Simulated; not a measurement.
A free-standing buckled honeycomb monolayer of PAs, relaxed with r2SCAN: 5 runs in a plane-wave code, each a calculation of independent-particle optics. The sheet's in-plane cell has a = 3.433 Å, b = 3.433 Å (γ = 120.0°), and its outermost atoms lie 1.30 Å apart along the normal. Around P lie 3 As at 2.37 Å; around As lie 3 P at 2.37 Å. Simulation only: spin-unpolarised, and no claim that this is the phase found in nature.

```
CELL_PARAMETERS angstrom
3.43350 0.00000 0.00000
-1.71675 2.97350 0.00000
0.00000 0.00000 26.28277
ATOMIC_POSITIONS crystal
P 0.33333 0.66667 0.32231
As 0.66667 0.33333 0.37173
```
Periodic in the plane only; c spans the vacuum.

On meshes this coarse, single peaks can be features of the mesh. No local fields, no excitons; the zone sum runs over the cells of the mesh, and ε∞ includes the bands left out of the spectrum. Up to four peaks are listed, those above 15 % of the tallest and inside the complete range; the four can differ from row to row. Rows marked drawn have settings drawn at random (some not listed).

```json
{"functional": "PBE", "k mesh": "6×6×1", "broadening (eV)": "0.1", "scissors (eV)": "0.00", "range (eV)": "0–14", "settings": "chosen", "direct gap on the mesh before scissors (eV)": "2.29", "ε∞ xx": "3.14", "ε∞ yy": "3.14", "ε∞ zz": "1.88", "complete up to (eV)": "14.0", "tallest peaks of mean ε₂ (eV)": "3.50 3.75 4.10 4.60"}
{"functional": "r2SCAN", "k mesh": "6×6×1", "broadening (eV)": "0.1", "scissors (eV)": "0.00", "range (eV)": "0–14", "settings": "chosen", "direct gap on the mesh before scissors (eV)": "2.58", "ε∞ xx": "2.84", "ε∞ yy": "2.84", "ε∞ zz": "1.80", "complete up to (eV)": "14.0", "tallest peaks of mean ε₂ (eV)": "3.85 4.05 4.55 5.00"}
{"functional": "PBE", "k mesh": "6×6×1", "broadening (eV)": "0.1", "scissors (eV)": "0.76 (to HSE06)", "range (eV)": "0–14", "settings": "chosen", "direct gap on the mesh before scissors (eV)": "2.29", "ε∞ xx": "2.79", "ε∞ yy": "2.79", "ε∞ zz": "1.79", "complete up to (eV)": "14.0", "tallest peaks of mean ε₂ (eV)": "4.25 4.50 4.85 5.40"}
{"functional": "PBE", "k mesh": "6×6×1", "broadening (eV)": "0.05", "scissors (eV)": "1.50", "range (eV)": "0–20", "settings": "drawn", "direct gap on the mesh before scissors (eV)": "2.29", "ε∞ xx": "2.56", "ε∞ yy": "2.56", "ε∞ zz": "1.72", "complete up to (eV)": "20.0", "tallest peaks of mean ε₂ (eV)": "5.00 6.20 7.20 7.60"}
{"functional": "LDA", "k mesh": "6×6×1", "broadening (eV)": "0.15", "scissors (eV)": "0.00", "range (eV)": "2–30", "settings": "drawn", "direct gap on the mesh before scissors (eV)": "2.18", "ε∞ xx": "3.28", "ε∞ yy": "3.28", "ε∞ zz": "1.90", "complete up to (eV)": "30.0", "tallest peaks of mean ε₂ (eV)": "3.60"}
```

A sheet's ε refers to the whole height of the cell: ε − 1 falls as one over that height, zz lacks the depolarisation, and means are over the plane.

The fundamental gap is indirect (1.89 eV with PBE on 6×6×1); the table holds the direct one.

The runs are scalar-relativistic, without spin-orbit coupling.

Cost: 5 timed runs behind this (inputs of 2 atoms) took 9.8 to 29 s of wall time each (median 14 s), on 2 threads of AMD EPYC 7R13 (Zen 3). Launch command: `dft run input.yaml --threads 2 --pin off --max-ram 20275MiB --backend cpu --events-out ev --progress --plain --runs-dir out`. The hosts were shared, so the times are rough. The program was a development build.
